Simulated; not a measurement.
# Te on Al(111): change of the work function, part 3 of 5

Wanted: Δφ(θ) for Te/Al(111), starting from the fcc site.

Plane-wave DFT, RPBE, built-in PAW.

So far, work function, upper face (eV): step 2 (the clean slab) 3.97; step 3 (65 atoms, coverage 0.0625 ML, cell 4x4) 4.05.

## Step 4: The covered slab, k-mesh 4×4×1, coverage 0.111 ML

System of this step: Te/Al(111). The cell holds 37 atoms: 36 Al and 1 Te. Its edges and angles: a = 8.591 Å, b = 8.591 Å, c = 27.177 Å, α = 90.0°, β = 90.0°, γ = 60.0°. Vacuum lies along c.

Another coverage, to see how the dipoles act on each other as their distance changes.

input.yaml reads:

```yaml
crystal:
  lattice:
    - [8.5913473915, 0.0, 0.0]
    - [4.2956736957, 7.4403250937, 0.0]
    - [0.0, 0.0, 27.1766260997]
  atoms:
    - { symbol: Al, position: [0.0, 0.0, 0.3311669361] }
    - { symbol: Al, position: [0.1111111111, 0.1111111111, 0.41720663] }
    - { symbol: Al, position: [0.2222222222, 0.2222222222, 0.50244534] }
    - { symbol: Al, position: [0.0, 0.0, 0.589384263] }
    - { symbol: Al, position: [0.0, 0.3333333333, 0.3311669361] }
    - { symbol: Al, position: [0.1111111111, 0.4444444444, 0.41720663] }
    - { symbol: Al, position: [0.2222222222, 0.5555555556, 0.50244534] }
    - { symbol: Al, position: [0.0, 0.3333333333, 0.589384263] }
    - { symbol: Al, position: [0.0, 0.6666666667, 0.3311669361] }
    - { symbol: Al, position: [0.1111111111, 0.7777777778, 0.41720663] }
    - { symbol: Al, position: [0.2222222222, 0.8888888889, 0.50244534] }
    - { symbol: Al, position: [0.0, 0.6666666667, 0.589384263] }
    - { symbol: Al, position: [0.3333333333, 0.0, 0.3311669361] }
    - { symbol: Al, position: [0.4444444444, 0.1111111111, 0.41720663] }
    - { symbol: Al, position: [0.5555555556, 0.2222222222, 0.50244534] }
    - { symbol: Al, position: [0.3333333333, 0.0, 0.589384263] }
    - { symbol: Al, position: [0.3333333333, 0.3333333333, 0.3311669361] }
    - { symbol: Al, position: [0.4444444444, 0.4444444444, 0.41720663] }
    - { symbol: Al, position: [0.5555555556, 0.5555555556, 0.50244534] }
    - { symbol: Al, position: [0.3333333333, 0.3333333333, 0.589384263] }
    - { symbol: Al, position: [0.3333333333, 0.6666666667, 0.3311669361] }
    - { symbol: Al, position: [0.4444444444, 0.7777777778, 0.41720663] }
    - { symbol: Al, position: [0.5555555556, 0.8888888889, 0.50244534] }
    - { symbol: Al, position: [0.3333333333, 0.6666666667, 0.589384263] }
    - { symbol: Al, position: [0.6666666667, 0.0, 0.3311669361] }
    - { symbol: Al, position: [0.7777777778, 0.1111111111, 0.41720663] }
    - { symbol: Al, position: [0.8888888889, 0.2222222222, 0.50244534] }
    - { symbol: Al, position: [0.6666666667, 0.0, 0.589384263] }
    - { symbol: Al, position: [0.6666666667, 0.3333333333, 0.3311669361] }
    - { symbol: Al, position: [0.7777777778, 0.4444444444, 0.41720663] }
    - { symbol: Al, position: [0.8888888889, 0.5555555556, 0.50244534] }
    - { symbol: Al, position: [0.6666666667, 0.3333333333, 0.589384263] }
    - { symbol: Al, position: [0.6666666667, 0.6666666667, 0.3311669361] }
    - { symbol: Al, position: [0.7777777778, 0.7777777778, 0.41720663] }
    - { symbol: Al, position: [0.8888888889, 0.8888888889, 0.50244534] }
    - { symbol: Al, position: [0.6666666667, 0.6666666667, 0.589384263] }
    - { symbol: Te, position: [0.1111111111, 0.1111111111, 0.6688330639] }
kpoints:
  mp_grid: { grid: [4, 4, 1] }
hamiltonian:
  xc: rpbe
scf:
  occupations: { method: fermi_dirac, width: 0.1 }
  convergence: { dr2_threshold: 1.0e-08 }
efield:
  axis: 3
  dipole_correction: true
  ramp_position: 0.97
  ramp_width: 0.06
relax:
  f_tol: 0.02
  max_steps: 60
  constraints:
    - { sites: [0, 1, 4, 5, 8, 9, 12, 13, 16, 17, 20, 21, 24, 25, 28, 29, 32, 33] }
output:
  bader: true
  write_potential: true
  write_density: true
  volumetric_format: npy
```

The run is started by

```sh
$ dft run input.yaml --threads 4 --pin off --max-ram 6144MiB --backend cpu --events-out ev --progress --plain --runs-dir out
```

Numbers of over 12 decimals in the logs are rounded to 6 here.

The program printed:

```text
[...]
Crystal: 37 atoms, lattice volume = 1737.196 Å³
Basis set: ecut = 420 eV, 33961 PW (Γ), exchange–correlation on 120×120×384 points (8 copies of the dense FFT grid, shifted against one another)
Bands: 99, of which v1, the nominal top of the filled ones, is band 62 counted from 1 (61 counted from 0)
Symmetry: 6 space group operations
[...]
k-points: 4 of 16 (time reversal used)
[...]
SCF iter   1: F=—  HF=-26440.041299 eV  |F-HF|=—  |Δ(HF+E_count)|=         —  Δρ=1.81e-3  dr2=4.66e-1  ethr=1.77e-3  p=-0.062 e·Å  D=-6.45e-3 V/Å  ΔV_dip=0.18 eV  dr2_dipole=3.32e-2  V_vac-E_F(+/−)=4.03/3.86 eV  ⟨swp⟩=12.2  Hψ=2499  notcnv=0  defer=6
[...]
SCF iter   8: F=-26440.003608 eV  HF=-26440.003608 eV  |F-HF|=1.41e-8  |Δ(HF+E_count)|=   1.20e-7  Δρ=3.79e-7  dr2=5.97e-9  ethr=8.06e-12  p=-0.048 e·Å  D=-4.97e-3 V/Å  ΔV_dip=0.14 eV  dr2_dipole=7.22e-10  V_vac-E_F(+/−)=4.12/3.99 eV  ⟨swp⟩=11.2  Hψ=2672  notcnv=0
SCF 1 converged in 8 iterations: F = -26440.003608 eV  dr2 = 5.97e-9
[...]
relax step   1: F+E_penalty+E_count = -26440.00360753 eV  Δ(F+E_penalty+E_count) = +0.000e0 eV  max|allowed force component| = 5.484e-1 eV/Å  Δτ_max = 0.0000 Å  (8 SCF iters, accepted)
[...]
SCF iter   8: F=-26440.119529 eV  HF=-26440.119529 eV  |F-HF|=1.31e-8  |Δ(HF+E_count)|=   1.17e-7  Δρ=2.97e-7  dr2=3.93e-9  ethr=8.06e-12  p=-0.081 e·Å  D=-8.44e-3 V/Å  ΔV_dip=0.23 eV  dr2_dipole=2.06e-10  V_vac-E_F(+/−)=4.20/3.97 eV  ⟨swp⟩=11.0  Hψ=2619  notcnv=0
SCF 2 converged in 8 iterations: F = -26440.119529 eV  dr2 = 3.93e-9
relax step   2: F+E_penalty+E_count = -26440.11952939 eV  Δ(F+E_penalty+E_count) = -1.159e-1 eV  max|allowed force component| = 4.842e-1 eV/Å  Δτ_max = 0.1417 Å  (8 SCF iters, accepted)
SCF iter   1: F=—  HF=-26440.141542 eV  |F-HF|=—  |Δ(HF+E_count)|=         —  Δρ=4.66e-4  dr2=1.55e-2  ethr=5.85e-5  p=-0.081 e·Å  D=-8.44e-3 V/Å  ΔV_dip=0.23 eV  dr2_dipole=4.74e-3  V_vac-E_F(+/−)=4.20/3.97 eV  ⟨swp⟩=3.5  Hψ=955  notcnv=0  defer=17
[...]
SCF iter   7: F=-26440.139245 eV  HF=-26440.139245 eV  |F-HF|=1.93e-8  |Δ(HF+E_count)|=   1.16e-7  Δρ=3.76e-7  dr2=3.00e-9  ethr=8.06e-12  p=-0.060 e·Å  D=-6.30e-3 V/Å  ΔV_dip=0.17 eV  dr2_dipole=5.58e-11  V_vac-E_F(+/−)=4.15/3.98 eV  ⟨swp⟩=11.0  Hψ=2688  notcnv=0
SCF 3 converged in 7 iterations: F = -26440.139245 eV  dr2 = 3.00e-9
relax step   3: F+E_penalty+E_count = -26440.13924491 eV  Δ(F+E_penalty+E_count) = -1.972e-2 eV  max|allowed force component| = 1.172e-1 eV/Å  Δτ_max = 0.0521 Å  (7 SCF iters, accepted)
SCF iter   1: F=—  HF=-26440.140689 eV  |F-HF|=—  |Δ(HF+E_count)|=         —  Δρ=1.55e-4  dr2=1.65e-3  ethr=1.41e-5  p=-0.060 e·Å  D=-6.30e-3 V/Å  ΔV_dip=0.17 eV  dr2_dipole=4.05e-4  V_vac-E_F(+/−)=4.15/3.98 eV  ⟨swp⟩=2.0  Hψ=848  notcnv=0  defer=16
[...]
SCF iter   6: F=-26440.140441 eV  HF=-26440.140441 eV  |F-HF|=3.43e-8  |Δ(HF+E_count)|=   1.42e-7  Δρ=6.32e-7  dr2=8.73e-9  ethr=8.06e-12  p=-0.053 e·Å  D=-5.56e-3 V/Å  ΔV_dip=0.15 eV  dr2_dipole=8.13e-11  V_vac-E_F(+/−)=4.13/3.98 eV  ⟨swp⟩=9.5  Hψ=2838  notcnv=0
SCF 4 converged in 6 iterations: F = -26440.140441 eV  dr2 = 8.73e-9
relax step   4: F+E_penalty+E_count = -26440.14044102 eV  Δ(F+E_penalty+E_count) = -1.196e-3 eV  max|allowed force component| = 1.432e-2 eV/Å  Δτ_max = 0.0168 Å  (6 SCF iters, accepted)
[...]
SCF converged after 6 iterations
Free energy (F): -26440.140441 eV
[...]
Internal energy: -26439.650935 eV  (E = F + TS)
E sigma→0 (E₀):  -26439.895688 eV
Entropy (-TS):   -0.489506 eV (-13.230 meV/atom)
Fermi energy:    0.386211 eV
Dipole field:    D = -0.005561 V/Å  (p = -0.053383 e·Å, saw-weighted, corrected)
Work function:   Φ+ = 4.1280 eV   Φ− = 3.9769 eV
[...]
--- Forces (eV/Å), atoms counted from 1 ---
  atom   1  Al     0.08219953     0.04745792    -0.10055014
  atom   2  Al     0.00000000     0.00000000     0.15599960
  atom   3  Al    -0.00142576    -0.00082316     0.00069950
  atom   4  Al    -0.00578475    -0.00333983    -0.00628911
  atom   5  Al     0.00000000    -0.09491584    -0.10055014
  atom   6  Al    -0.06440001    -0.10197302     0.05616791
  atom   7  Al    -0.00209583     0.00121003    -0.00218859
  atom   8  Al    -0.00000000     0.00667965    -0.00628911
  atom   9  Al     0.05813486    -0.03356418    -0.02911323
  atom  10  Al     0.05611122     0.10675856     0.05616791
  atom  11  Al    -0.00000000     0.00164632     0.00069950
  atom  12  Al    -0.00052960     0.00030577     0.00047929
  atom  13  Al    -0.08219953     0.04745792    -0.10055014
  atom  14  Al    -0.12051123    -0.00478554     0.05616791
  atom  15  Al     0.00000000    -0.00242006    -0.00218859
  atom  16  Al     0.00578475    -0.00333983    -0.00628911
  atom  17  Al    -0.01984292    -0.01145631    -0.09922255
  atom  18  Al     0.00000000     0.00000000     0.09453764
  atom  19  Al     0.00209583     0.00121003    -0.00218859
  atom  20  Al     0.00040410     0.00023331     0.00072466
  atom  21  Al    -0.00000000     0.02291263    -0.09922255
  atom  22  Al    -0.05611122     0.10675856     0.05616791
  atom  23  Al     0.00054768    -0.00031620     0.00031895
  atom  24  Al     0.00000000    -0.00046662     0.00072466
  atom  25  Al    -0.00000000     0.06712836    -0.02911323
  atom  26  Al     0.12051123    -0.00478554     0.05616791
  atom  27  Al     0.00142576    -0.00082316     0.00069950
  atom  28  Al     0.00000000    -0.00061153     0.00047929
  atom  29  Al     0.01984292    -0.01145631    -0.09922255
  atom  30  Al     0.06440001    -0.10197302     0.05616791
  atom  31  Al    -0.00000000     0.00063241     0.00031895
  atom  32  Al    -0.00040410     0.00023331     0.00072466
  atom  33  Al    -0.05813486    -0.03356418    -0.02911323
  atom  34  Al     0.00000000     0.00000000     0.10359435
  atom  35  Al    -0.00054768    -0.00031620     0.00031895
  atom  36  Al     0.00052960     0.00030577     0.00047929
  atom  37  Te    -0.00000000     0.00000000     0.01432186
  max |Σ_I F_I| component: 3.73e-5 eV/Å
--- Band table (eV) ---
  k-point 0: bands = [... 58 lower, -0.2159, -0.1378, 0.0372, 0.0575, 0.0591, 0.0591, 0.2395, 0.2395, ... 33 higher]
  k-point 1: bands = [... 58 lower, -0.0353, 0.0743, 0.0898, 0.1519, 0.1741, 0.2381, 0.4636, 0.5767, ... 33 higher]
  k-point 2: bands = [... 58 lower, 0.0202, 0.3911, 0.4566, 0.6000, 0.6260, 0.6380, 0.7787, 0.7876, ... 33 higher]
  k-point 3: bands = [... 58 lower, -0.0036, 0.2036, 0.4770, 0.5478, 0.6750, 0.6949, 0.8141, 0.8925, ... 33 higher]
--- Relaxed structure (4 steps of the walk, 4 accepted, 0 SCFs on fresh bases) ---
  F+E_penalty+E_count = -26440.14044102 eV   max|allowed force component| = 1.432e-2 eV/Å
  atoms:
[...]
- { symbol: Al, position: [0.111111, 0.111111, 0.417207] }
    - { symbol: Al, position: [0.220295, 0.220295, 0.505218] }
    - { symbol: Al, position: [-0.00671975, -0.00671975, 0.593124] }
    - { symbol: Al, position: [1.1111139786024182e-11, 0.333333, 0.3311669361] }
    - { symbol: Al, position: [0.111111, 0.444444, 0.417207] }
    - { symbol: Al, position: [0.221007, 0.556163, 0.501563] }
    - { symbol: Al, position: [-0.00671975, 0.346773, 0.593124] }
    - { symbol: Al, position: [-2.2222168549745902e-11, 0.666667, 0.3311669361] }
    - { symbol: Al, position: [0.111111, 0.777778, 0.417207] }
    - { symbol: Al, position: [0.220295, 0.892743, 0.505218] }
    - { symbol: Al, position: [0.000470838, 0.666431, 0.588929] }
    - { symbol: Al, position: [0.333333, 1.1111113280699722e-11, 0.3311669361] }
    - { symbol: Al, position: [0.444444, 0.111111, 0.417207] }
    - { symbol: Al, position: [0.556163, 0.221007, 0.501563] }
    - { symbol: Al, position: [0.346773, -0.00671975, 0.593124] }
    - { symbol: Al, position: [0.333333, 0.333333, 0.3311669361] }
    - { symbol: Al, position: [0.444444, 0.444444, 0.417207] }
    - { symbol: Al, position: [0.556163, 0.556163, 0.501563] }
    - { symbol: Al, position: [0.334543, 0.334543, 0.587122] }
    - { symbol: Al, position: [0.333333, 0.666667, 0.3311669361] }
    - { symbol: Al, position: [0.444444, 0.777778, 0.417207] }
    - { symbol: Al, position: [0.554772, 0.889281, 0.501636] }
    - { symbol: Al, position: [0.334543, 0.664247, 0.587122] }
    - { symbol: Al, position: [0.666667, -2.2222204306928902e-11, 0.3311669361] }
    - { symbol: Al, position: [0.777778, 0.111111, 0.417207] }
    - { symbol: Al, position: [0.892743, 0.220295, 0.505218] }
    - { symbol: Al, position: [0.666431, 0.000470838, 0.588929] }
    - { symbol: Al, position: [0.666667, 0.333333, 0.3311669361] }
    - { symbol: Al, position: [0.777778, 0.444444, 0.417207] }
    - { symbol: Al, position: [0.889281, 0.554772, 0.501636] }
    - { symbol: Al, position: [0.664247, 0.334543, 0.587122] }
    - { symbol: Al, position: [0.666667, 0.666667, 0.3311669361] }
    - { symbol: Al, position: [0.777778, 0.777778, 0.417207] }
    - { symbol: Al, position: [0.889281, 0.889281, 0.501636] }
    - { symbol: Al, position: [0.666431, 0.666431, 0.588929] }
    - { symbol: Te, position: [0.111111, 0.111111, 0.671510] }
--- Bader charges: 37 sites ---
  site symbol  charge [e]  shift [e]
     0     Al      0.0099     0.0000
     1     Al      0.0110     0.0000
     2     Al      0.0344     0.0000
     3     Al      0.4248     0.0007
     4     Al      0.0099     0.0000
     5     Al     -0.0236     0.0000
     6     Al     -0.0328     0.0000
     7     Al      0.4248     0.0007
     8     Al      0.0269     0.0000
     9     Al     -0.0236     0.0000
    10     Al      0.0344     0.0000
    11     Al      0.0117     0.0000
    12     Al      0.0099     0.0000
    13     Al     -0.0236     0.0000
    14     Al     -0.0329     0.0000
    15     Al      0.4248     0.0007
    16     Al      0.0321     0.0000
    17     Al     -0.0164     0.0000
    18     Al     -0.0329     0.0000
    19     Al     -0.0107     0.0000
    20     Al      0.0321     0.0000
    21     Al     -0.0236     0.0000
    22     Al     -0.0413     0.0000
    23     Al     -0.0107     0.0000
    24     Al      0.0269     0.0000
    25     Al     -0.0236     0.0000
    26     Al      0.0344     0.0000
    27     Al      0.0116     0.0000
    28     Al      0.0321     0.0000
    29     Al     -0.0236     0.0000
    30     Al     -0.0413     0.0000
    31     Al     -0.0107     0.0000
    32     Al      0.0269     0.0000
    33     Al     -0.0170     0.0000
    34     Al     -0.0413     0.0000
    35     Al      0.0117     0.0000
    36     Te     -1.2009     0.0020
  estimated error of the sums over rays = 4.4e-4 e
```

Elapsed: 2.2 min, on 4 threads of Arm Neoverse V2, shared host; peak memory 3.3 GiB; 7.9 min of CPU time.

Relaxation path:

| step | energy less that of the first step (eV) | largest force component (eV/Å) |
| --- | --- | --- |
| 1 | 0.0000 | 0.5484 |
| 2 | -0.1159 | 0.4842 |
| 3 | -0.1356 | 0.1172 |
| 4 | -0.1368 | 0.0143 |

Forces are held to the 6 operations that the run works with; a distortion that breaks them can't arise in this run.

The atoms that moved most (Å):

| atom | dx | dy | dz | length |
| --- | --- | --- | --- | --- |
| Al16 | 0.087 | -0.050 | 0.102 | 0.143 |
| Al8 | 0.000 | 0.100 | 0.102 | 0.143 |
| Al4 | -0.087 | -0.050 | 0.102 | 0.143 |
| Al27 | 0.025 | -0.014 | 0.075 | 0.081 |
| Al3 | -0.025 | -0.014 | 0.075 | 0.081 |
| Al11 | 0.000 | 0.029 | 0.075 | 0.081 |
| Te37 | 0.000 | 0.000 | 0.073 | 0.073 |
| Al20 | 0.016 | 0.009 | -0.061 | 0.064 |

Final coordinates:

```xyz
37
Lattice="8.5913 0.0000 0.0000 4.2957 7.4403 0.0000 0.0000 0.0000 27.1766" Properties=species:S:1:pos:R:3
Al    0.0000    0.0000    9.0000
Al    1.4319    0.8267   11.3383
Al    2.8389    1.6391   13.7301
Al   -0.0866   -0.0500   16.1191
Al    1.4319    2.4801    9.0000
Al    2.8638    3.3068   11.3383
Al    4.2878    4.1380   13.6308
Al    1.4319    2.5801   16.1191
Al    2.8638    4.9602    9.0000
Al    4.2957    5.7869   11.3383
Al    5.7276    6.6423   13.7301
Al    2.8668    4.9585   16.0051
Al    2.8638    0.0000    9.0000
Al    4.2957    0.8267   11.3383
Al    5.7276    1.6444   13.6308
Al    2.9504   -0.0500   16.1191
Al    4.2957    2.4801    9.0000
Al    5.7276    3.3068   11.3383
Al    7.1673    4.1380   13.6308
Al    4.3113    2.4891   15.9560
Al    5.7276    4.9602    9.0000
Al    7.1595    5.7869   11.3383
Al    8.5863    6.6165   13.6328
Al    5.7276    4.9422   15.9560
Al    5.7276    0.0000    9.0000
Al    7.1595    0.8267   11.3383
Al    8.6162    1.6391   13.7301
Al    5.7276    0.0035   16.0051
Al    7.1595    2.4801    9.0000
Al    8.5913    3.3068   11.3383
Al   10.0232    4.1277   13.6328
Al    7.1439    2.4891   15.9560
Al    8.5913    4.9602    9.0000
Al   10.0232    5.7869   11.3383
Al   11.4602    6.6165   13.6328
Al    8.5883    4.9585   16.0051
Te    1.4319    0.8267   18.2494
```

This step gave:

```
energy at zero smearing        : -26439.8957 eV
work function, upper face      : 4.128 eV
work function, lower face      : 3.977 eV
dipole along the normal        : -0.05338 e·Å
step between the vacuum levels : 0.1511 eV
```

The relaxation took 4 steps and lowered the energy by 0.14 eV; the largest force on the free atoms ends at 0.014 eV/Å.

The covered face has 4.13 eV, +0.16 eV against the clean one; the bare back face has moved by +0.01 eV, a measure of how thin the slab is.

## Step 5: Adsorbate added, k-mesh 6×6×1, coverage 0.25 ML

System of this step: Te/Al(111). The cell holds 17 atoms: 16 Al and 1 Te. Its edges and angles: a = 5.728 Å, b = 5.728 Å, c = 27.177 Å, α = 90.0°, β = 90.0°, γ = 60.0°. Vacuum lies along c.

Another coverage, to see how the dipoles act on each other as their distance changes.

input.yaml reads:

```yaml
crystal:
  lattice:
    - [5.7275649276, 0.0, 0.0]
    - [2.8637824638, 4.9602167292, 0.0]
    - [0.0, 0.0, 27.1766260997]
  atoms:
    - { symbol: Al, position: [0.0, 0.0, 0.3311669361] }
    - { symbol: Al, position: [0.1666666667, 0.1666666667, 0.41720663] }
    - { symbol: Al, position: [0.3333333333, 0.3333333333, 0.50244534] }
    - { symbol: Al, position: [0.0, 0.0, 0.589384263] }
    - { symbol: Al, position: [0.0, 0.5, 0.3311669361] }
    - { symbol: Al, position: [0.1666666667, 0.6666666667, 0.41720663] }
    - { symbol: Al, position: [0.3333333333, 0.8333333333, 0.50244534] }
    - { symbol: Al, position: [0.0, 0.5, 0.589384263] }
    - { symbol: Al, position: [0.5, 0.0, 0.3311669361] }
    - { symbol: Al, position: [0.6666666667, 0.1666666667, 0.41720663] }
    - { symbol: Al, position: [0.8333333333, 0.3333333333, 0.50244534] }
    - { symbol: Al, position: [0.5, 0.0, 0.589384263] }
    - { symbol: Al, position: [0.5, 0.5, 0.3311669361] }
    - { symbol: Al, position: [0.6666666667, 0.6666666667, 0.41720663] }
    - { symbol: Al, position: [0.8333333333, 0.8333333333, 0.50244534] }
    - { symbol: Al, position: [0.5, 0.5, 0.589384263] }
    - { symbol: Te, position: [0.1666666667, 0.1666666667, 0.6688330639] }
kpoints:
  mp_grid: { grid: [6, 6, 1] }
hamiltonian:
  xc: rpbe
scf:
  occupations: { method: fermi_dirac, width: 0.1 }
  convergence: { dr2_threshold: 1.0e-08 }
efield:
  axis: 3
  dipole_correction: true
  ramp_position: 0.97
  ramp_width: 0.06
relax:
  f_tol: 0.02
  max_steps: 60
  constraints: [{ sites: [0, 1, 4, 5, 8, 9, 12, 13] }]
output:
  bader: true
  dos: { projected: true, e_range: [-8, 4] }
  write_potential: true
  write_density: true
  volumetric_format: npy
  elf: true
```

The program printed:

```text
[...]
Crystal: 17 atoms, lattice volume = 772.087 Å³
Basis set: ecut = 420 eV, 15175 PW (Γ), exchange–correlation on 80×80×384 points (8 copies of the dense FFT grid, shifted against one another)
Bands: 49, of which v1, the nominal top of the filled ones, is band 32 counted from 1 (31 counted from 0)
Symmetry: 6 space group operations
[...]
2     Al      0.0185     0.0001
     3     Al      0.4262     0.0006
     4     Al      0.0280     0.0000
     5     Al     -0.0340     0.0000
     6     Al      0.0185     0.0001
     7     Al      0.4262     0.0006
[...]
13     Al     -0.0340     0.0000
    14     Al     -0.0883     0.0000
    15     Al     -0.0859     0.0003
    16     Te     -1.1952     0.0019
  estimated error of the sums over rays = 5.0e-4 e
[key lines of the parts left out:]
SCF converged after 6 iterations
Free energy (F): -15634.504576 eV
Fermi energy:    0.642341 eV
Dipole field:    D = -0.010635 V/Å  (p = -0.045380 e·Å, saw-weighted, corrected)
Work function:   Φ+ = 4.2585 eV   Φ− = 3.9695 eV
```

Wall time 48 s (4 threads); peak memory 1.3 GiB; 3.2 min of CPU time.

The steps of the relaxation:

```csv
step,energy less that of the first step (eV),largest force component (eV/Å)
1,0.0000,0.5645
2,-0.0882,0.5033
3,-0.1137,0.0832
4,-0.1142,0.0039
```

Forces are held to the 6 operations that the run works with; a distortion that breaks them can't arise in this run.

The atoms that moved most (Å):

```
atom      dx      dy      dz  length
Al16   0.000   0.000  -0.112   0.112
Al12   0.057  -0.033   0.046   0.080
 Al4  -0.057  -0.033   0.046   0.080
 Al8   0.000   0.066   0.046   0.080
Al15   0.000   0.000  -0.079   0.079
Al11   0.019  -0.011   0.039   0.045
 Al7   0.000   0.022   0.039   0.045
 Al3  -0.019  -0.011   0.039   0.045
```

The relaxed structure:

```cif
data_structure
_symmetry_space_group_name_H-M 'P 1'
_symmetry_Int_Tables_number 1
_cell_length_a 5.7276
_cell_length_b 5.7276
_cell_length_c 27.1766
_cell_angle_alpha 90.000
_cell_angle_beta 90.000
_cell_angle_gamma 60.000
_cell_volume 772.09
loop_
_atom_site_label
_atom_site_type_symbol
_atom_site_fract_x
_atom_site_fract_y
_atom_site_fract_z
_atom_site_occupancy
Al1 Al 0.00000 0.00000 0.33117 1
Al2 Al 0.16667 0.16667 0.41721 1
Al3 Al 0.33116 0.33116 0.50390 1
Al4 Al 0.99336 0.99336 0.59107 1
Al5 Al 0.00000 0.50000 0.33117 1
Al6 Al 0.16667 0.66667 0.41721 1
Al7 Al 0.33116 0.83768 0.50390 1
Al8 Al 0.99336 0.51329 0.59107 1
Al9 Al 0.50000 0.00000 0.33117 1
Al10 Al 0.66667 0.16667 0.41721 1
Al11 Al 0.83768 0.33116 0.50390 1
Al12 Al 0.51329 0.99336 0.59107 1
Al13 Al 0.50000 0.50000 0.33117 1
Al14 Al 0.66667 0.66667 0.41721 1
Al15 Al 0.83333 0.83333 0.49956 1
Al16 Al 0.50000 0.50000 0.58525 1
Te17 Te 0.16667 0.16667 0.67006 1
```

The relaxation took 4 steps and lowered the energy by 0.11 eV; the largest force on the free atoms ends at 0.0039 eV/Å.

By hand: a sheet of dipoles makes a step −p/(ε₀A) in the electron's potential. With e/ε₀ = 180.95 V·Å, p = -0.04538 e·Å and A = 28.41 Å², that is −180.95 × (-0.04538) / 28.41 = +0.289 eV, and the two vacuum levels of the run differ by +0.289 eV.

The covered face has 4.26 eV, +0.29 eV against the clean one; the bare back face has moved by -0.00 eV, a measure of how thin the slab is.

[end of part 3 of 5]

[Logs are printed without paths, hosts, clocks, repeated set-up lines and the standing remarks that a program may print on its own settings, such as how far it seeks lower states.]

[Hosts, paths, dates, database ids (printed as entryN), source tags and the programs' standing remarks are cut or masked in the printed files.]

[Maps of the electrostatic potential energy from the program leave out the sawtooth potential of an applied field or a dipole correction, so their vacuum need not be flat; planar profiles and work functions include it.]
